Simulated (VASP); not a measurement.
Write the native input for VASP 6.6.1 that does the following.

```yaml
Task: single point
Functional: r2SCAN
Potentials_or_basis: VASP PAW PBE potentials, release 64 (C, Si, H)
Cutoff: 450 eV
k_mesh: 8 × 8 × 1
Occupations: gaussian, width 0.05 eV
Spin: no spin polarisation
Further_INCAR_settings: ALGO = Normal; EDIFF = 1e-06
```

The structure of Si2HC2 lies in POSCAR:

```
Si2HC2
1.0
    3.0800000000      0.0000000000      0.0000000000
   -1.5400000000      2.6673580000      0.0000000000
    0.0000000000      0.0000000000     23.7900000000
C Si H
4 4 2
Direct
    0.0000000000      0.0000000000      0.3211910000
    0.3333330000      0.6666670000      0.4251480000
    0.6666670000      0.3333330000      0.5313090000
    0.3333330000      0.6666670000      0.6369440000
    0.3333330000      0.6666670000      0.3458510000
    0.6666670000      0.3333330000      0.4517340000
    0.3333330000      0.6666670000      0.5575760000
    1.0000000000      0.0000000000      0.6627630000
    0.0000000000      0.0000000000      0.7283094128
    0.0000000000      0.0000000000      0.2748610000
```

The input as run:

INCAR

```
SYSTEM = Si2HC2
  ALGO = Normal
  EDIFF = 1E-6
  ENCUT = 450
  ISIF = 2
  ISMEAR = 0
  LASPH = .TRUE.
  LCHARG = .TRUE.
  LELF = .TRUE.
  LMIXTAU = .TRUE.
  LREAL = .FALSE.
  LVACPOTAV = .TRUE.
  LVHAR = .TRUE.
  LWAVE = .FALSE.
  METAGGA = R2SCAN
  NELM = 100
  PREC = Accurate
  SIGMA = 0.05
```

KPOINTS

```
k-points
0
G
  8 8 1
  0 0 0
```

Potentials or basis: VASP PAW PBE potentials, release 64 (C, Si, H).

Launch:

```sh
$ cat potpaw_PBE.64/C/POTCAR potpaw_PBE.64/Si/POTCAR potpaw_PBE.64/H/POTCAR > POTCAR
$ mpirun -np 1 vasp_std > vasp.out
```

It gave:

* Largest force: 1.037 eV/Å
* Band gap on the k mesh: 2.95 eV, indirect (least direct gap 4.24 eV)

Caveat: the PAW data sets were made with another functional, which shifts forces and pressure a little.

It took 5.7 min on 1 thread of Intel(R) Xeon(R) 6975P-C (Granite Rapids) (shared host), peak memory 0.34 GiB.
